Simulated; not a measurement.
Crystal: CsO2, fluorite type, 3 atoms in the cell.

These are results of an electronic-structure code, r²SCAN, all-electron LAPW, point nucleus, not measurements.

k-mesh 9×9×9 Γ-centred; Fermi–Dirac smearing of 0.1 eV; no spin polarisation; no spin–orbit coupling.

Problem. What equilibrium volume, lattice constant and bulk modulus does this give?

Solution. V₀ = 20.225 Å³/atom (a₀ = 6.238 Å), B₀ = 20.9 GPa, B₀′ = 7.11. The points behind the fit:

```json
{"V (Å³/atom)": "19.492", "a (Å)": "6.1614", "E − E(min) (meV/atom)": "1.88", "P (GPa)": "0.88"}
{"V (Å³/atom)": "20.127", "a (Å)": "6.2276", "E − E(min) (meV/atom)": "0.00", "P (GPa)": "0.10"}
{"V (Å³/atom)": "20.763", "a (Å)": "6.2925", "E − E(min) (meV/atom)": "0.83", "P (GPa)": "-0.50"}
{"V (Å³/atom)": "21.399", "a (Å)": "6.3561", "E − E(min) (meV/atom)": "3.78", "P (GPa)": "-0.96"}
{"V (Å³/atom)": "22.034", "a (Å)": "6.4184", "E − E(min) (meV/atom)": "8.32", "P (GPa)": "-1.31"}
```

This cubic structure is a model: it isn't the usual form of the substance at ambient conditions, and such phases are metastable or hypothetical. The k-mesh is modest, so these values aren't fully converged in k. Spin polarisation is left out, and a magnetic state may lie lower.
